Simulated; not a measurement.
# ThSi2 in the AlB2-type structure

Computed with an electronic-structure code (plane waves, PAW, 420 eV cutoff): LDA, scalar-relativistic, no spin polarisation, 10×10×8 k-mesh, Gaussian smearing of 0.05 eV. The datasets are the program's generated set soft_2.

```xyz
3
Lattice="4.0673 0.0000 0.0000 -2.0337 3.5224 0.0000 0.0000 0.0000 4.1055" Properties=species:S:1:pos:R:3 pbc="T T T"
Th    0.0000    0.0000    0.0000
Si    0.0000    2.3483    2.0527
Si    2.0337    1.1741    2.0527
```

The start was a prototype's sites filled with these elements; the Crystallography Open Database holds the compound in this structure.

The cell has space group P6/mmm (read at 0.01 Å). In it the stress is -0.17, -0.17, -0.02, 0.00, 0.00, 0.00 GPa, so the shape isn't fully relaxed, and the largest force component 0.000 eV/Å. Each change below starts from this cell, without further relaxation. Stress is in GPa, positive in compression, in the order xx, yy, zz, yz, xz, xy; energies are counted from the cell above and are free energies with the smearing's entropy, which match forces and stress in a metal.

**Question.** What happens when atom 1 (Th) is moved by 0.20 Å along x?

**Answer.** The energy changes by 107.8 meV per cell, and the force on it along the shift is -1.084 eV/Å (−F/u = 5.42 eV/Å²). Stress: 0.99, 0.32, 1.68, 0.00, 0.00, 0.00.
| atom | Fx (eV/Å) | Fy | Fz |
| --- | --- | --- | --- |
| Th1 | -1.084 | 0.000 | 0.000 |
| Si2 | 0.542 | -0.138 | 0.000 |
| Si3 | 0.542 | 0.138 | 0.000 |
In a harmonic crystal the energy would rise by −½F·u = ½ × 5.42 × 0.20² eV = 108.4 meV, which matches.

**Question.** A single strain component, atoms carried along, gave the stress -0.04, -0.13, 0.05, 0.00, 1.98, 0.00. Which component, and about how large?

**Answer.** An engineering strain of -2 % in xz; the energy changes by 7.3 meV per cell.

Scalar-relativistic only: spin–orbit splittings of the heavy atoms' levels are missing. The relaxed cell is 4 % smaller in volume than the cell of this structure in the Crystallography Open Database (20.38 Å³/atom, 1961).

Timing: 3 timed runs behind this (LDA single point; inputs of 3 atoms) took 9.6 to 14 s of wall time each, on 4 threads (processor not recorded). Launch command: `dft run input.yaml --threads 4 --pin off --max-ram 4096MiB --backend cpu --events-out ev --progress --plain --runs-dir out`. The program was a development build.
